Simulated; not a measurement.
Theory: DFT PBE, scalar-relativistic, plane waves, PAW. Settings: cutoff 420 eV, Γ-centred meshes spaced at most about 0.3 Å⁻¹, and about 0.25 Å⁻¹ or finer for metals (2π included), Gaussian smearing. No spin polarisation.

Temperature and zero-point effects are left out.

Two relaxed structures of Co3Si8Ni:

A.

```cif
data_structure
_symmetry_space_group_name_H-M 'P4/mmm'
_symmetry_Int_Tables_number 123
_cell_length_a 3.7951
_cell_length_b 3.7951
_cell_length_c 10.7569
_cell_angle_alpha 90.000
_cell_angle_beta 90.000
_cell_angle_gamma 90.000
_cell_volume 154.93
loop_
_atom_site_label
_atom_site_type_symbol
_atom_site_symmetry_multiplicity
_atom_site_Wyckoff_symbol
_atom_site_fract_x
_atom_site_fract_y
_atom_site_fract_z
_atom_site_occupancy
Co1 Co 2 h 0.50000 0.50000 0.24870 1
Co2 Co 1 b 0.00000 0.00000 0.50000 1
Si1 Si 4 i 0.00000 0.50000 0.12805 1
Si2 Si 4 i 0.50000 0.00000 0.37579 1
Ni1 Ni 1 a 0.00000 0.00000 0.00000 1
```

B.

```cif
data_structure
_symmetry_space_group_name_H-M 'Pm-3m'
_symmetry_Int_Tables_number 221
_cell_length_a 5.3706
_cell_length_b 5.3706
_cell_length_c 5.3706
_cell_angle_alpha 90.000
_cell_angle_beta 90.000
_cell_angle_gamma 90.000
_cell_volume 154.90
loop_
_atom_site_label
_atom_site_type_symbol
_atom_site_symmetry_multiplicity
_atom_site_Wyckoff_symbol
_atom_site_fract_x
_atom_site_fract_y
_atom_site_fract_z
_atom_site_occupancy
Co1 Co 3 c 0.50000 0.00000 0.50000 1
Si1 Si 8 g 0.74786 0.25214 0.74786 1
Ni1 Ni 1 a 0.00000 0.00000 0.00000 1
```

**Question.** Which placement of the atoms is lower in energy, and by how much?

**Answer.** They are level within the accuracy (4 meV/atom apart, with B the lower in these runs). The two share one framework of sites and differ in which element sits where. A has space group P4/mmm (No. 123), 12.9 Å³/atom and no gap on its mesh; B has space group Pm-3m (No. 221), 12.9 Å³/atom and no gap. Counting Si atoms around Co and Ni (those within 1.25 times the shortest such distance or 1.15 times the sum of covalent radii), A and B both have Co 8, Ni 8. In A, around Co on a site of symmetry 4mm lie 8 Si at 2.30–2.34 Å; Si on its first site is surrounded by 2 Co at 2.30 Å, 2 Ni at 2.34 Å and 6 Si at 2.66–2.75 Å; Ni has 8 Si at 2.34 Å; 2 more sites not described. In B, around Co lie 8 Si at 2.32 Å; Si has 3 Co at 2.32 Å, 1 Ni at 2.35 Å and 6 Si at 2.66–2.71 Å; around Ni lie 8 Si at 2.35 Å. Both come from invented guesses.

The k mesh leaves some 4 meV/atom of noise in the energy of each metallic cell. Cells relaxed within their symmetry can be saddle points.
